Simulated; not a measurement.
A run on an ordered 8-atom cell of B₄Sb₃P on the zincblende lattice (P-4m2) left the output below. The starting cell comes from a relaxation with PBE.

Starting structure:
```cif
data_structure
_symmetry_space_group_name_H-M 'P 1'
_symmetry_Int_Tables_number 1
_cell_length_a 3.5962
_cell_length_b 3.5962
_cell_length_c 10.2229
_cell_angle_alpha 90.000
_cell_angle_beta 90.000
_cell_angle_gamma 90.000
_cell_volume 132.21
loop_
_atom_site_label
_atom_site_type_symbol
_atom_site_fract_x
_atom_site_fract_y
_atom_site_fract_z
_atom_site_occupancy
P1 P 0.00000 0.00000 0.00000 1
B1 B 0.00000 0.50000 0.89675 1
Sb1 Sb 0.50000 0.50000 0.76279 1
B2 B 0.50000 0.00000 0.63152 1
Sb2 Sb 0.00000 0.00000 0.50000 1
B3 B 0.00000 0.50000 0.36848 1
Sb3 Sb 0.50000 0.50000 0.23721 1
B4 B 0.50000 0.00000 0.10325 1
```

Abridged output:
```
Pseudopotential: P, paw, valence charge 5, recommended cutoff 500 eV
Pseudopotential: B, paw, valence charge 3, recommended cutoff 500 eV
Pseudopotential: Sb, paw, valence charge 15, recommended cutoff 500 eV
Crystal: 8 atoms, lattice volume = 132.210 Å³
Basis set: ecut = 500 eV, 3381 PW (Γ)
Bands: 39, of which v1, the nominal top of the filled ones, is band 31 counted from 1 (30 counted from 0)
Symmetry: 8 space group operations
Space group: P-4m2 (ITA 115)
k-points: 20 of 72
preconditioner: auto → Resta (q_TF=auto, 2.405 Å⁻¹)  ε∞=4.4  [insulator: Δε(μ)=0.310 eV  σ=0.020 eV  ℏωp=18.3 eV]
SCF 1 converged in 7 iterations: F = -20880.985502 eV  dr2 = 3.65e-8
relax step 1: F+E_penalty+E_count = -20880.98550225 eV  max|allowed force component| = 1.108e-1 eV/Å  Δτ_max = 0.0000 Å  P = -1.321 GPa  Ω = 132.210 Å³
SCF 2 converged in 6 iterations: F = -20880.990922 eV  dr2 = 1.44e-7
relax step 2: F+E_penalty+E_count = -20880.99092185 eV  max|allowed force component| = 9.187e-2 eV/Å  Δτ_max = 0.0151 Å  P = +0.432 GPa  Ω = 130.328 Å³
SCF 3 converged in 5 iterations: F = -20880.992564 eV  dr2 = 9.45e-8
relax step 3: F+E_penalty+E_count = -20880.99256423 eV  max|allowed force component| = 2.279e-2 eV/Å  Δτ_max = 0.0091 Å  P = +0.031 GPa  Ω = 130.701 Å³
SCF 4 converged in 5 iterations: F = -20880.992603 eV  dr2 = 6.05e-9
relax step 4: F+E_penalty+E_count = -20880.99260314 eV  max|allowed force component| = 2.343e-3 eV/Å  Δτ_max = 0.0019 Å  P = -0.009 GPa  Ω = 130.751 Å³
SCF 5 converged in 4 iterations: F = -20880.992457 eV  dr2 = 3.52e-11
relax step 5: F+E_penalty+E_count = -20880.99245657 eV  max|allowed force component| = 2.325e-3 eV/Å  Δτ_max = 0.0000 Å  P = -0.011 GPa  Ω = 130.751 Å³  (SCF on a basis re-selected at this cell)
Free energy (F): -20880.992457 eV
Internal energy: -20880.992445 eV  (E = F + TS)
E sigma→0 (E₀):  -20880.992451 eV
Entropy (-TS):   -0.000011 eV (-0.001 meV/atom)
Fermi energy:    10.679367 eV
--- Forces (eV/Å), atoms counted from 1 ---
  atom   1  P       0.00000      0.00000      0.00000
  atom   2  B       0.00000      0.00000    -0.00184
  atom   3  Sb      0.00000      0.00000      0.00232
  atom   4  B       0.00000      0.00000      0.00070
  atom   5  Sb      0.00000      0.00000      0.00000
  atom   6  B       0.00000      0.00000    -0.00070
  atom   7  Sb      0.00000      0.00000    -0.00232
  atom   8  B       0.00000      0.00000      0.00184
--- Stress (GPa, compression-positive) ---
       -0.000517       0.000000       0.000000
        0.000000      -0.000517       0.000000
        0.000000       0.000000      -0.030476
  P = ⅓ Tr σ = -0.0105 GPa (-0.105 kbar)
--- Relaxed structure (4 steps of the walk, 4 accepted, 1 SCFs on fresh bases) ---
  F+E_penalty+E_count = -20880.99245657 eV   max|allowed force component| = 2.325e-3 eV/Å
  cell:  # Å, volume = 130.7506 Å³
    - [3.582557, 0.000000, 0.000000]
    - [0.000000, 3.582557, 0.000000]
    - [0.000000, 0.000000, 10.187268]
  atoms:
    - { symbol: P, position: [0.000000, 0.000000, 0.000000] }
    - { symbol: B, position: [0.000000, 0.500000, 0.896091] }
    - { symbol: Sb, position: [0.500000, 0.500000, 0.762377] }
    - { symbol: B, position: [0.500000, 0.000000, 0.631307] }
    - { symbol: Sb, position: [0.000000, 0.000000, 0.500000] }
    - { symbol: B, position: [0.000000, 0.500000, 0.368693] }
    - { symbol: Sb, position: [0.500000, 0.500000, 0.237623] }
    - { symbol: B, position: [0.500000, 0.000000, 0.103909] }
```

**Question.** Which of these blocks stood in the input: relax, gw, phonons, dielectric, magnetization (spin_orbit)?

**Answer.** relax. The relax steps with a changing cell volume need the relax block with cell.

**Question.** Which k mesh was typed?

**Answer.** 6×6×2, Γ-centred. This is one of several that fit.

**Question.** How were the bands filled?

**Answer.** With smearing of width σ = 0.02 eV (Fermi-Dirac in this run).

**Question.** Which functional?

**Answer.** r2SCAN. The cutoff of 500 eV is the one that these potentials recommend for a meta-GGA. Close relatives of this functional can't be ruled out from these lines alone.

Run as `dft run input.yaml --threads 4 --pin off --max-ram 6451MiB --backend cpu --events-out ev --progress --plain --runs-dir out`. It took 53 s on 4 threads of Intel(R) Xeon(R) Processor @ 2.50GHz (Skylake/Cascade Lake), on a shared host; peak host memory 0.68 GiB.

Values at 0 K without nuclear motion; spin polarisation is off, and the phase may be a hypothetical one.
